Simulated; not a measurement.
# KH (wurtzite): gap against strain (epitaxial in the xy plane)

Wurtzite KH (it has left that coordination), relaxed with r2SCAN, then strained (epitaxial in the xy plane; changes of length per length, axes as in the cell below) with the atoms relaxed again within the symmetry that is left. It is hexagonal, P6_3/mmc (No. 194); a = 4.737 Å, c = 5.624 Å in the conventional setting, 27.32 Å³ an atom. K has 5 H at 2.74–2.81 Å; H has 5 K at 2.74–2.81 Å. The cell started from the wurtzite prototype, but the relaxation took it to the higher symmetry P6_3/mmc (No. 194), so the name no longer describes it. Note: simulated data, non-magnetic, for a generated structure that need not be the stable one.

```
CELL_PARAMETERS angstrom
4.73721 0.00000 0.00000
-2.36860 4.10254 0.00000
0.00000 0.00000 5.62355
ATOMIC_POSITIONS crystal
K 0.33333 0.66667 0.93750
K 0.66667 0.33333 0.43750
H 0.33333 0.66667 0.43750
H 0.66667 0.33333 0.93750
```

Gaps are the least over each mesh (PBE 6×6×4, r2SCAN 6×6×4, HSE06 6×6×4 when unstrained) and the special points, which keep their unstrained names; stress is the change from the unstrained cell, compression positive.

```csv
strain (%),free normal strain (%),"gap, PBE (eV)","gap, r2SCAN (eV)","gap, HSE06 (eV)","edges, HSE06","in-plane stress, r2SCAN (GPa)","energy rise, r2SCAN (meV/atom)"
-1.0,+0.33,3.506,3.735,4.479,H → M,+0.28,0.5
0.0,0.00,3.489,3.719,4.456,H → M,0.00,0.0
+2.01,-0.74,3.455,3.684,4.410,H → M,-0.47,1.6
+5.0,-1.74,3.405,3.634,4.345,H → M,-0.98,9.3
```

Between zero and the nearest strains the slope of the HSE06 gap against strain is -0.023 eV per percent for negative and -0.023 for positive strain.

The meshes of the hybrids are coarse, so their gaps aren't converged to the digits shown.

Wall times with 4 atoms in the input: PBE single point (4 runs), 1.2 to 4.4 s each; r2SCAN single point (4 runs), 2.5 to 9 s each; HSE06 single point (4 runs), 54 s to 4.2 min each. They ran on 2 to 4 threads (processor not recorded). Each time covers all that its run computed. The program was a development build.
